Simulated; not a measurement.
How far is PAW off for NbTe2?

```yaml
crystal:
  lattice:
    - [3.68290, 0.00000, 0.00000]
    - [-1.84145, 3.18949, 0.00000]
    - [0.00000, 0.00000, 7.39518]
  atoms:
    - { symbol: Nb, position: [0.00000, 0.00000, 0.00000] }
    - { symbol: Te, position: [0.33333, 0.66667, 0.24930] }
    - { symbol: Te, position: [0.66667, 0.33333, 0.75070] }
```

Atoms are numbered in the order listed.

The cell was built from the CdI2 type and relaxed in the same program, and has space group P-3m1; it needn't be a known or the stable phase.

Spin polarisation is left out, and whether a magnetic state lies lower isn't shown here.

No spin–orbit coupling, which matters for the heavy atoms here.

All numbers are computed: DFT, PBE, PAW with the program's default frozen-core files, scalar-relativistic; DFT, PBE, all-electron PAW with datasets made for the crystal, scalar-relativistic; DFT, PBE, all-electron LAPW, scalar-relativistic.

For PAW: a Γ-centred 12×12×7 k mesh, Fermi–Dirac smearing of 0.03 eV, cutoff 420 eV, no spin polarisation. The crystal-made all-electron datasets (AE datasets) take a cutoff of 240 eV at this cell. LAPW targets a basis error of 1 meV/atom. The runs share mesh, smearing and spin set-up. Plane-wave (PAW) pressures include the program's estimate of the Pulay term.

Stress and pressure are positive in compression.

Spin–orbit coupling is left out, which moves gradients at and beside heavy atoms by some per cent and at worst by a factor of two.

In a metal, gradients converge slowly with the k mesh: the values move by tens of per cent from one mesh to another, at times in sign, so only the comparison on one mesh counts.

Levels count from the Fermi level.

```json
{"quantity": "pressure (GPa)", "PAW": "0.00", "AE datasets": "0.00", "LAPW": "0.00"}
{"quantity": "highest filled level at Γ (eV)", "PAW": "-0.492", "AE datasets": "-0.492", "LAPW": "-0.492"}
{"quantity": "lowest empty level at Γ (eV)", "PAW": "0.088", "AE datasets": "0.088", "LAPW": "0.088"}
{"quantity": "highest filled level at L (eV)", "PAW": "-0.521", "AE datasets": "-0.520", "LAPW": "-0.520"}
{"quantity": "lowest empty level at L (eV)", "PAW": "1.498", "AE datasets": "1.499", "LAPW": "1.499"}
{"quantity": "highest filled level at A (eV)", "PAW": "-2.010", "AE datasets": "-2.009", "LAPW": "-2.009"}
{"quantity": "lowest empty level at A (eV)", "PAW": "0.085", "AE datasets": "0.085", "LAPW": "0.085"}
{"quantity": "field gradient Vzz at Nb1 (10²¹ V/m²)", "PAW": "?", "AE datasets": "-8.22", "LAPW": "–"}
{"quantity": "field gradient Vzz at Te2 (10²¹ V/m²)", "PAW": "?", "AE datasets": "?", "LAPW": "–"}
```

Question: Fill in "PAW" for the row "field gradient Vzz at Nb1 (10²¹ V/m²)".

Answer: -8.07.

Question: Give the missing entry: row "field gradient Vzz at Te2 (10²¹ V/m²)", column "PAW".

Answer: -14.23.

Question: Give the missing entry: row "field gradient Vzz at Te2 (10²¹ V/m²)", column "AE datasets".

Answer: -14.41.

Time and hardware: 3 timed runs behind this (inputs of 3 atoms) took 36 s to 1.9 min of wall time each, on one thread (processor not recorded). Launch command: `dft run input.yaml --threads 1 --pin off --max-ram 3072MiB --backend cpu --events-out ev --progress --plain --runs-dir out`. The program was a development build.
